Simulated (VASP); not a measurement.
Ca2ZrN2:

```xyz
5
Lattice="-2.0140 2.6436 3.8721 2.0140 -2.6436 3.8721 2.0140 2.6436 -3.8721" Properties=species:S:1:pos:R:3 pbc="T T T"
Ca    0.0000    2.6436    1.5486
Ca    2.0140    0.0000    2.3235
Zr    0.0000    0.0000    0.0000
N     2.0140    1.5144    0.0000
N     0.0000    1.1292    3.8721
```

The cell was built by a generator and needn't be a form met in nature.

- Program: VASP 6.6.1
- Task: relaxation of cell and atoms
- Functional: PBE
- Potentials or basis: VASP PAW PBE potentials, release 64 (Ca_sv, Zr_sv, N)
- Cutoff: 520 eV
- k mesh: 4 × 4 × 4
- Occupations: gaussian, width 0.15 eV
- Spin: no spin polarisation

At the start: pressure -4.8 GPa; volume 16.49 Å³/atom.

Question: Where does the relaxation end?

Answer: Over 16 steps the energy falls by 1022.5 meV/atom and the volume is 17.46 Å³/atom (+5.8 %); space group Immm (No. 71, to 0.05 Å).

Step by step:
| step | energy change (eV) | largest force (eV/Å) | pressure (GPa) | volume (Å³) |
| --- | --- | --- | --- | --- |
| 1 | 0.0000 | 2.4900 | -4.83 | 82.46 |
| 2 | -3.3303 | 2.3939 | 9.74 | 75.19 |
| 3 | -3.3682 | 2.6682 | 12.91 | 74.27 |
| 4 | -4.4979 | 2.1428 | 0.80 | 85.34 |
| 5 | -4.5035 | 2.0980 | 0.39 | 85.95 |
| 6 | -4.9041 | 0.7340 | -3.73 | 88.45 |
| 7 | -4.9044 | 0.6885 | -3.67 | 88.48 |
| 8 | -5.0208 | 0.8008 | 3.13 | 84.15 |
| 9 | -5.0268 | 0.6827 | 1.95 | 84.86 |
| 10 | -5.0932 | 0.1579 | 1.27 | 85.73 |
| 11 | -5.0945 | 0.0773 | 1.21 | 85.87 |
| 12 | -5.1094 | 0.1448 | -0.66 | 87.72 |
| 13 | -5.1097 | 0.1203 | -0.65 | 87.56 |
| 14 | -5.1097 | 0.1051 | -0.51 | 87.46 |
| 15 | -5.1115 | 0.0709 | 0.43 | 87.17 |
| 16 | -5.1124 | 0.0344 | 0.16 | 87.28 |

Final structure:
```cif
data_structure
_symmetry_space_group_name_H-M 'P 1'
_symmetry_Int_Tables_number 1
_cell_length_a 5.6896
_cell_length_b 5.6896
_cell_length_c 5.6896
_cell_angle_alpha 147.565
_cell_angle_beta 116.045
_cell_angle_gamma 73.556
_cell_volume 87.28
loop_
_atom_site_label
_atom_site_type_symbol
_atom_site_fract_x
_atom_site_fract_y
_atom_site_fract_z
_atom_site_occupancy
Ca1 Ca 0.65248 0.15248 0.50000 1
Ca2 Ca 0.34752 0.84752 0.50000 1
Zr1 Zr 0.00000 0.00000 0.00000 1
N1 N 0.24945 0.50000 0.74945 1
N2 N 0.75055 0.50000 0.25055 1
```

Caveat: the k mesh is coarse (spacing up to 0.49 Å⁻¹), so the values aren't converged.

Cost: the PBE cell relaxation behind this (5 atoms in its input) took 3 min of wall time on one MPI rank of Intel Xeon Platinum 8375C (Ice Lake). The command was `mpirun -np 1 vasp_std > vasp.out`. The host was shared with other jobs, which can slow a run.
